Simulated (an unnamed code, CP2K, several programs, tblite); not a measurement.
Energy against volume for ZnSiP2, ordered on the zincblende lattice (R3m) with 4 atoms a cell, at fixed shape and fractional coordinates, computed by several methods (PBE and r2SCAN, where shown, with plane waves in the unnamed code); the cell shown is that of r2SCAN. With free coordinates or axes held, a curve is too stiff, and on another method's shape its minimum isn't the method's own volume. Space group R3m (No. 160), trigonal; a = 3.785 Å, c = 18.494 Å in the conventional setting, 19.12 Å³ an atom. Zn has 4 P at 2.28–2.43 Å; Si has 4 P at 2.17–2.37 Å; P has 1 Si at 2.17 Å and 3 Zn at 2.28 Å; P has 3 Si at 2.37 Å and 1 Zn at 2.43 Å. These are computed values for a spin-unpolarised cell that may be hypothetical; none is a measurement. Energies count from each curve's lowest point; fits are third-order Birch-Murnaghan.

```
Zn Si P
1.0
     1.89249    1.09263    6.16474
    -1.89249    1.09263    6.16474
     0.00000   -2.18526    6.16474
Zn Si P
1 1 2
Direct
  0.00673 0.00673 0.00673
  0.49240 0.49240 0.49240
  0.37532 0.37532 0.37532
  0.87556 0.87556 0.87556
```

GFN2-xTB (tblite), on the shape of the cell shown, as a cluster of 108 atoms at the zone centre:
```csv
V (Å³/atom),E (meV/atom)
16.827,206.80
17.974,92.31
19.121,33.25
20.268,5.08
21.416,0.00
```
The lowest point is an end point, so the minimum isn't bracketed.

GFN1-xTB (tblite), on the shape of the cell shown, as a cluster of 108 atoms at the zone centre:
```tsv
V (Å³/atom)	E (meV/atom)
16.827	259.80
17.974	111.09
19.121	31.06
20.268	0.00
21.416	4.37
```
V₀ = 20.66 Å³ an atom and B₀ = 79 GPa.

PBE, on the shape of its own relaxed cell:

| V (Å³/atom) | E (meV/atom) |
| --- | --- |
| 18.408 | 19.74 |
| 18.995 | 4.72 |
| 19.583 | 0.00 |
| 20.170 | 3.90 |
| 20.758 | 15.21 |

V₀ = 19.59 Å³ an atom and B₀ = 79 GPa.

PBE/SZV (CP2K), on the shape of the cell shown:

| V (Å³/atom) | E (meV/atom) |
| --- | --- |
| 16.827 | 366.70 |
| 17.974 | 190.25 |
| 19.121 | 80.73 |
| 20.268 | 20.85 |
| 21.416 | 0.00 |

The lowest point is an end point, so the minimum isn't bracketed.

Q: PBE/DZVP (CP2K), on the shape of the cell shown, gives

| V (Å³/atom) | E (meV/atom) |
| --- | --- |
| 16.827 | 134.37 |
| 17.974 | 40.56 |
| 19.121 | 1.02 |
| 20.268 | 0.00 |
| 21.416 | 28.06 |

What equilibrium volume and bulk modulus follow?

A: V₀ = 19.70 Å³ an atom and B₀ = 79 GPa.

Wall times, where recorded: PBE single point in the unnamed code (5 runs, 4 atoms), 4.1 to 4.6 s each on 2 threads. They ran on Arm Neoverse N1. Each time covers all that its run computed. The hosts were shared with other jobs. The unnamed code was a development build.
